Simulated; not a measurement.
Computed with an electronic-structure code, DFT PBE, scalar-relativistic, plane waves, PAW. All cells share a 420 eV cutoff and Γ-centred k meshes spaced about 0.3 Å⁻¹ or finer (0.25 for metals, 2π included). No spin polarisation in the final relaxations.

All energies are static (0 K, no zero-point motion). All come from trial cells, and lower structures may exist.

Problem. Order these relaxed structures of Cs₃Rb₃B by energy, lowest first, with the energy over the lowest of them.
1.

Space group P31m (No. 157). a = 9.051 Å, b = 9.051 Å, c = 8.292 Å, α = 90.00°, β = 90.00°, γ = 120.00°
```tsv
atom	site	symmetry	x	y	z
Cs	2b	3..	0.3333	0.6667	0.0183
Cs	1a	3.m	0.0000	0.0000	0.0722
Rb	3c	..m	0.6837	0.0000	0.5434
B	1a	3.m	0.0000	0.0000	0.6960
```

2.

Space group C2/m (No. 12). a = 14.459 Å, b = 8.676 Å, c = 10.008 Å, α = 90.00°, β = 117.33°, γ = 90.00°
| atom | site | symmetry | x | y | z |
| --- | --- | --- | --- | --- | --- |
| Cs | 4f | -1 | 0.2500 | 0.7500 | 0.5000 |
| Cs | 2a | 2/m | 0.0000 | 0.0000 | 0.0000 |
| Rb | 2c | 2/m | 0.0000 | 0.0000 | 0.5000 |
| Rb | 4i | m | 0.6161 | 0.0000 | 0.8560 |
| B | 2d | 2/m | 0.5000 | 0.0000 | 0.5000 |

3.

Space group R3m:H (No. 160). a = 14.306 Å, b = 14.306 Å, c = 9.447 Å, α = 90.00°, β = 90.00°, γ = 120.00°
| atom | site | symmetry | x | y | z |
| --- | --- | --- | --- | --- | --- |
| Cs | 9b | .m | 0.7841 | 0.8921 | 0.7989 |
| Rb | 9b | .m | 0.7943 | 0.8972 | 0.3359 |
| B | 3a | 3m | 0.0000 | 0.0000 | 0.5707 |

Solution. 3 (0 meV/atom), 1 (53 meV/atom), 2 (97 meV/atom). Forms: 3 R3m; 1 P31m; 2 C2/m. Counting Cs or Rb atoms around B (for each partner element, those within 1.25 times its shortest distance or 1.15 times the sum of covalent radii, where it is the nearest in units of that sum or under 1.3; a plus sign parts groups by distance over the sum of covalent radii): cell 3 has B 6; cell 1 has B 4; cell 2 has B 2+4. Even the lowest lies +0.55 eV/atom against the elements.

A magnetic state wasn't ruled out in cells without spin, among them R3m, P31m, C2/m. Cells relaxed within their symmetry can be saddle points. Some candidate types were left out of the draw beforehand, so a known form may be missing.

Time and hardware: 6 of the runs behind this (PBE cell relaxation; inputs of 7 atoms) took 57 s to 5.8 min of wall time each (median 2.5 min), on one thread of Arm Neoverse V1. Launch command: `dft run input.yaml --threads 1 --pin off --max-ram 2560MiB --backend cpu --events-out ev --progress --plain --runs-dir out`. The hosts were shared with other jobs. The program was a development build.
